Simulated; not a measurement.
**Relaxing tantalum (simple cubic)**

Theory: DFT, PBE, plane waves (420 eV) with PAW, scalar-relativistic.

k-point mesh 12×12×12, Fermi-Dirac smearing 0.1 eV, no spin polarisation. Cell and atoms relax.

Starting structure:

```cif
data_structure
_symmetry_space_group_name_H-M 'P 1'
_symmetry_Int_Tables_number 1
_cell_length_a 2.6920
_cell_length_b 2.6920
_cell_length_c 2.6920
_cell_angle_alpha 90.000
_cell_angle_beta 90.000
_cell_angle_gamma 90.000
_cell_volume 19.51
loop_
_atom_site_label
_atom_site_type_symbol
_atom_site_fract_x
_atom_site_fract_y
_atom_site_fract_z
_atom_site_occupancy
Ta1 Ta 0.00000 0.00000 0.00000 1
```

Task: The pressure at the start is 9.0 GPa. By how much does the volume change?

Result: From 19.51 to 20.62 Å³ per atom, 5.7 %. The final cell has a = 2.742 Å.

Task: How much energy does the relaxation gain?

Result: 29.8 meV per atom.

Path of the relaxation (the plane waves are chosen anew near the end, which can shift the energy a little):

| step | E − E(final) (meV/atom) | V (Å³/atom) | P (GPa) | max force (eV/Å) |
| --- | --- | --- | --- | --- |
| 0 | 29.83 | 19.508 | 8.97 | 0.000 |
| 1 | 0.86 | 20.755 | -0.93 | 0.000 |
| 2 | 0.43 | 20.631 | -0.07 | 0.000 |
| 3 | 0.43 | 20.621 | 0.00 | 0.000 |
| 4 | 0.00 | 20.621 | 0.02 | 0.000 |

The PBE relaxation behind this took 9.2 s on one thread of Intel Xeon Platinum 8259CL (Skylake/Cascade Lake). Command: `dft run input.yaml --threads 1 --pin off --max-ram 3584MiB --backend cpu --events-out ev --progress --plain --runs-dir out`. The host was shared, so the time is rough. The program was a development build.
